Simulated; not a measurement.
These are results of an electronic-structure code, DFT PBE, scalar-relativistic, plane waves, PAW, not measurements. All cells share a 420 eV cutoff and Γ-centred k meshes spaced at most about 0.3 Å⁻¹ (about 0.25 or finer for metals, 2π included). Collinear spin in cells that started with moments and kept them past the coarse steps, no spin elsewhere.

All energies are static (0 K, no zero-point motion). All come from trial cells, and lower structures may exist.

Task: Order these relaxed structures of HfTiSe by energy, lowest first, with the energy over the lowest of them.
A.

```
CELL_PARAMETERS angstrom
4.60232 0.00000 0.00000
-2.30116 3.98573 0.00000
0.00000 0.00000 3.25982
ATOMIC_POSITIONS crystal
Hf 0.66667 0.33333 0.00000
Ti 0.00000 0.00000 0.50000
Se 0.33333 0.66667 0.00000
```

B.

```
CELL_PARAMETERS angstrom
3.91964 0.00000 0.00000
0.00000 3.91964 0.00000
0.00000 0.00000 7.18596
ATOMIC_POSITIONS crystal
Hf 0.00000 0.00000 0.00000
Hf 0.50000 0.50000 0.00000
Ti 0.00000 0.50000 0.35435
Ti 0.50000 0.00000 0.64565
Se 0.00000 0.50000 0.71064
Se 0.50000 0.00000 0.28936
```

C.

```
CELL_PARAMETERS angstrom
4.42469 0.00000 0.00000
-2.21235 3.83190 0.00000
0.00000 0.00000 3.36321
ATOMIC_POSITIONS crystal
Hf 0.66667 0.33333 0.00000
Ti 0.00000 0.00000 0.50000
Se 0.33333 0.66667 0.50000
```

Result: B (0 meV/atom), C (216 meV/atom), A (386 meV/atom). Forms: B P4/nmm, no spin; C P-6m2, no spin; A P-6m2, moments up to 0.8 μB. Counting Se atoms around Hf and Ti (those within 1.25 times the shortest such distance or 1.15 times the sum of covalent radii, 1.27 where that leaves under three; a plus sign parts nearer from farther groups): B has Hf 4, Ti 1+4; C has Hf 6, Ti 3; A has Hf 3, Ti 6.

These runs have no spin–orbit coupling, which can matter for Hf. Another magnetic order may lie lower. Cells relaxed within their symmetry can be saddle points. Some types were kept out of the candidates beforehand, so the set may lack a known form.

Cost: 3 of the runs behind this (PBE cell relaxation; inputs of 3 to 6 atoms) needed 1.9 to 15 min of wall time each, on one thread of Intel Xeon at 2.5 GHz (Skylake/Cascade Lake). Launch command: `dft run input.yaml --threads 1 --pin off --max-ram 2560MiB --backend cpu --events-out ev --progress --plain --runs-dir out`. The hosts were shared with other jobs. The program was a development build.
